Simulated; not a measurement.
## K started on a Ti site in cubic perovskite SrTiO3, 40 atoms, charge −3

All numbers come from an electronic-structure code (PAW, plane waves, no spin–orbit coupling) at the single k point (¼, ¼, ¼) without its symmetry partners. The atoms were relaxed with PBEsol in a fixed cell; other functionals are single points on those atoms unless said otherwise. The valence top and gap of the host come from its small cell on a dense mesh, with the band extrema sought between the mesh points, lined up by the mean potential, PBEsol gap 1.85 eV, HSE06 gap 3.37 eV. The charge correction uses an assumed dielectric constant of 300.

Relaxed structure:

```cif
data_structure
_symmetry_space_group_name_H-M 'P 1'
_symmetry_Int_Tables_number 1
_cell_length_a 7.7828
_cell_length_b 7.7828
_cell_length_c 7.7828
_cell_angle_alpha 90.000
_cell_angle_beta 90.000
_cell_angle_gamma 90.000
_cell_volume 471.42
loop_
_atom_site_label
_atom_site_type_symbol
_atom_site_fract_x
_atom_site_fract_y
_atom_site_fract_z
_atom_site_occupancy
Sr1 Sr 0.99293 0.00628 0.99983 1
Sr2 Sr 0.99302 0.99136 0.51149 1
Sr3 Sr 0.00589 0.49906 0.99241 1
Sr4 Sr 0.99945 0.49288 0.50567 1
Sr5 Sr 0.48685 0.00849 0.01269 1
Sr6 Sr 0.50841 0.99050 0.50949 1
Sr7 Sr 0.50071 0.51432 0.01167 1
Sr8 Sr 0.51189 0.50668 0.50931 1
K1 K 0.24916 0.25216 0.25703 1
Ti1 Ti 0.25966 0.24522 0.74558 1
Ti2 Ti 0.24188 0.74980 0.26149 1
Ti3 Ti 0.25117 0.74497 0.75575 1
Ti4 Ti 0.74933 0.25701 0.26035 1
Ti5 Ti 0.75009 0.25213 0.76079 1
Ti6 Ti 0.75000 0.75617 0.25290 1
Ti7 Ti 0.75155 0.75134 0.75585 1
O1 O 0.27829 0.31090 0.96642 1
O2 O 0.16767 0.23020 0.53243 1
O3 O 0.24299 0.70783 0.98874 1
O4 O 0.25664 0.79746 0.50049 1
O5 O 0.69010 0.24929 0.98988 1
O6 O 0.78636 0.25567 0.50216 1
O7 O 0.76669 0.74905 0.00051 1
O8 O 0.74294 0.74547 0.50412 1
O9 O 0.96541 0.26886 0.17853 1
O10 O 0.98347 0.24621 0.79635 1
O11 O 0.00394 0.69787 0.26480 1
O12 O 0.99898 0.75446 0.73989 1
O13 O 0.53215 0.17643 0.27643 1
O14 O 0.49737 0.24905 0.69448 1
O15 O 0.51640 0.79308 0.24076 1
O16 O 0.50256 0.74480 0.75858 1
O17 O 0.22489 0.96750 0.18413 1
O18 O 0.25674 0.99999 0.78299 1
O19 O 0.32469 0.53350 0.27641 1
O20 O 0.24685 0.51103 0.69969 1
O21 O 0.80585 0.98698 0.25864 1
O22 O 0.74269 0.99734 0.74668 1
O23 O 0.71370 0.49957 0.25446 1
O24 O 0.75250 0.50129 0.75275 1
```

Chemical potentials μ are those of reference phases of the elements at zero temperature by the same functional (the usual solids, diamond for C, grey Sn, and the molecules H2, N2, O2, F2, Cl2, Br2 and S8).

```csv
functional,E(defect) − E(host) − Σ nμ + q·E_VBM (eV),monopole (eV),alignment (eV),formation energy at E_F = VBM (eV),moment (μB),"wall time, shared host"
PBEsol,13.36,0.08,1.73,15.17,0 (no spin),30 s on 7 threads of Neoverse-V2 (relaxation)
```

Task: Estimate the formation energy and moment that HSE06 gives on these atoms.

Result: 19.23 eV at E_F = VBM (17.32 eV before the monopole term 0.08 eV and the alignment 1.83 eV), moment 0 (no spin).

Task: How does the monopole term follow by hand for this cubic cell?

Result: q²·α·e²/(4πε₀)/(2εL) with the Madelung constant α = 2.837 and e²/4πε₀ = 14.40 eV·Å: 9 × 2.837 × 14.40 / (2 × 300 × 7.783) = 0.08 eV.

HSE06 one-electron levels near the gap (the ten most localised at most), from the host's valence top, not corrected for the charge's images:

```csv
level (eV),spin,filling,atoms sharing it,element of the atom with most weight
-0.26,both,2.00,22.7,spread
-0.23,both,2.00,15.4,spread
-0.14,both,2.00,11.8,O
-0.10,both,2.00,12.3,spread
-0.05,both,2.00,12.2,spread
0.02,both,2.00,14.0,spread
0.14,both,2.00,15.2,spread
0.19,both,2.00,11.9,O
0.33,both,2.00,10.0,O
0.49,both,2.00,11.4,O
```

All elements are taken at their own reference at once; growth conditions shift these energies, within the limits that competing phases set.

The ideal cubic host may itself distort, and that gain is in these energies.

One k point and a cell of this size can leave errors of several tenths of an eV in such numbers.
